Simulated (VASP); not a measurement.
Here is a VASP 6.6.1 calculation.

INCAR

```
SYSTEM = Mg2SnN2
PREC     = Normal         ! precision mode
ENCUT    = 520            ! plane-wave cutoff, eV
EDIFF    = 1E-4           ! SCF threshold, eV
ISMEAR   = 0              ! smearing method
SIGMA    = 0.15           ! smearing width, eV
LREAL    = .False.        ! projectors in reciprocal space
LASPH    = .True.         ! aspherical terms in the spheres
NELM     = 60             ! most SCF steps
ALGO     = Fast           ! electronic algorithm
ISIF     = 3              ! what is computed and relaxed
LWAVE    = .False.        ! write WAVECAR
LCHARG   = .False.        ! write CHGCAR
GGA      = PE             ! functional
IBRION   = 2              ! ionic algorithm
NSW      = 24             ! ionic steps
EDIFFG   = -0.08          ! ionic threshold
```

The input KPOINTS:

```
Automatic mesh
0
Gamma
  5 5 5
  0 0 0
```

Contents of POSCAR:

```
Mg2SnN2
1.0
   -2.0268569500      2.0268569500      4.7923899300
    2.0268569500     -2.0268569500      4.7923899300
    2.0268569500      2.0268569500     -4.7923899300
Mg Sn N
2 1 2
Direct
    0.6138408200      0.6138408200      0.0000000000
    0.3861591800      0.3861591800      0.0000000000
    0.0000000000      0.0000000000      0.0000000000
    0.7500000000      0.2500000000      0.5000000000
    0.2500000000      0.7500000000      0.5000000000
```

Potentials or basis: VASP PAW PBE potentials, release 64 (Mg, Sn_d, N).

Run with:

```bash
$ cat potpaw_PBE.64/Mg/POTCAR potpaw_PBE.64/Sn_d/POTCAR potpaw_PBE.64/N/POTCAR > POTCAR
$ mpirun -np 1 vasp_std > vasp.out
```

Problem. Estimate the band gap on the k mesh.

Solution. None (metal or under the smearing width).

Problem. Estimate the relaxed volume.

Solution. 16.04 Å³/atom.

Problem. Predict the space group after relaxing (to 0.05 Å).

Solution. I4/mmm (No. 139).

Problem. What does it give for the relaxed cell?

Solution. a = 5.544 Å, b = 5.544 Å, c = 5.544 Å, α = 136.33°, β = 136.33°, γ = 63.47°.

Final structure:
```cif
data_structure
_symmetry_space_group_name_H-M 'P 1'
_symmetry_Int_Tables_number 1
_cell_length_a 5.5436
_cell_length_b 5.5436
_cell_length_c 5.5436
_cell_angle_alpha 136.330
_cell_angle_beta 136.330
_cell_angle_gamma 63.471
_cell_volume 80.18
loop_
_atom_site_label
_atom_site_type_symbol
_atom_site_fract_x
_atom_site_fract_y
_atom_site_fract_z
_atom_site_occupancy
Mg1 Mg 0.69701 0.69701 0.00000 1
Mg2 Mg 0.30299 0.30299 0.00000 1
Sn1 Sn 0.00000 0.00000 0.00000 1
N1 N 0.75000 0.25000 0.50000 1
N2 N 0.25000 0.75000 0.50000 1
```

Caveat: the k mesh is coarse (spacing up to 0.44 Å⁻¹), so the values aren't converged.

Time and hardware: the PBE cell relaxation behind this (5 atoms in its input) took 1.8 min of wall time on one MPI rank of Intel Xeon Platinum 8488C (Sapphire Rapids). The host was shared with other jobs.
